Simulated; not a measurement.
Does the screen's order of Ti3Te3Mo2 cells survive refinement?

The calculation used DFT PBE, scalar-relativistic, plane waves, PAW. Each cell gets a short relaxation within its symmetry: 420 eV, a coarse mesh through Γ, smearing of 0.2 eV, at most 16 steps to 0.08 eV/Å and 0.8 GPa. No spin polarisation. Energies are free energies per atom, good to about 0.1 eV/atom between metallic cells, end volumes are rough, and groups of ends are read at 0.1 Å.

The best distinct ends for Ti3Te3Mo2, in the order of the screen (coordination counts Te atoms around Mo and Ti (those within 1.25 times the shortest such distance or 1.15 times the sum of covalent radii, 1.27 where that leaves under three; a plus sign parts nearer from farther groups; the shortest distance is added where it exceeds 1.18 times the sum of covalent radii; a slash parts the counts of unlike sites)):

```csv
cell,form,sites,coordination,k mesh,V (Å³/atom),ΔF (meV/atom)
1,P-62m,Ti 3g; Te 3f; Mo 2c,"Ti 2+4, Mo 3",3×3×5,21.0,0
2,Pmmm,"Ti 1b, 1g, 1e; Te 2t, 1d; Mo 2q","Ti 4/8, Mo 6",4×4×2,18.4,34
3,R32,Ti 9d; Te 9e; Mo 6c,"Ti 2+2+2, Mo 6",3×3×3,18.8,70
4,Pmmm,"Ti 2t, 1b; Te 1d, 1e, 1g; Mo 2q","Ti 6, Mo 6",4×4×2,18.4,93
5,P-6m2,"Ti 3k; Te 3j; Mo 1b, 1e","Ti 4, Mo 6/6 from 3.7 Å",3×3×3,20.4,102
```

Each was then relaxed again at the same cutoff on a converged mesh (about 0.25 Å⁻¹ or finer for metals, 0.3 Å⁻¹ for insulators) with narrower smearing and tight tolerances.

Q: What do the converged relaxations give?

A: The order holds; relative to cell 1, the largest shift is 21 meV/atom, for cell 5.

| cell | k mesh | smearing (eV) | V (Å³/atom) | ΔE (meV/atom) | shift from the screen (meV/atom) | gap on mesh (eV) |
| --- | --- | --- | --- | --- | --- | --- |
| 1 | 6×6×10 | 0.10 | 20.9 | 0 | 0 | 0.00 |
| 2 | 10×8×4 | 0.10 | 18.4 | 50 | 16 | 0.00 |
| 3 | 6×6×6 | 0.10 | 18.9 | 85 | 15 | 0.00 |
| 4 | 8×8×6 | 0.10 | 18.4 | 110 | 17 | 0.00 |
| 5 | 6×6×10 | 0.10 | 20.6 | 123 | 21 | 0.00 |

Energies count from cell 1; meshes are those of each computed cell. The screen's values are free energies at wide smearing, which favour metallic cells; the refined ones are extrapolated to zero smearing.

The k mesh leaves some 4 meV/atom of noise in the energy of each metallic cell. Spin–orbit coupling, which can matter for Te, is left out. Trial moments fell under 0.15 μB along the way in P-62m, Pmmm, R32 and P-6m2; another start might hold them. Some candidate types were left out of the draw beforehand, so a known form may be missing.

Wall-clock times with 8 atoms in the input, where recorded: PBE single point (5 runs), 26 to 82 s each; PBE cell relaxation (10 runs), 61 s to 5.9 min each. They ran on one thread of Intel Xeon Platinum 8259CL (Skylake/Cascade Lake). Launch command: `dft run input.yaml --threads 1 --pin off --max-ram 2560MiB --backend cpu --events-out ev --progress --plain --runs-dir out`. Each time covers all that its run computed. The hosts were shared, and the program was a development build.
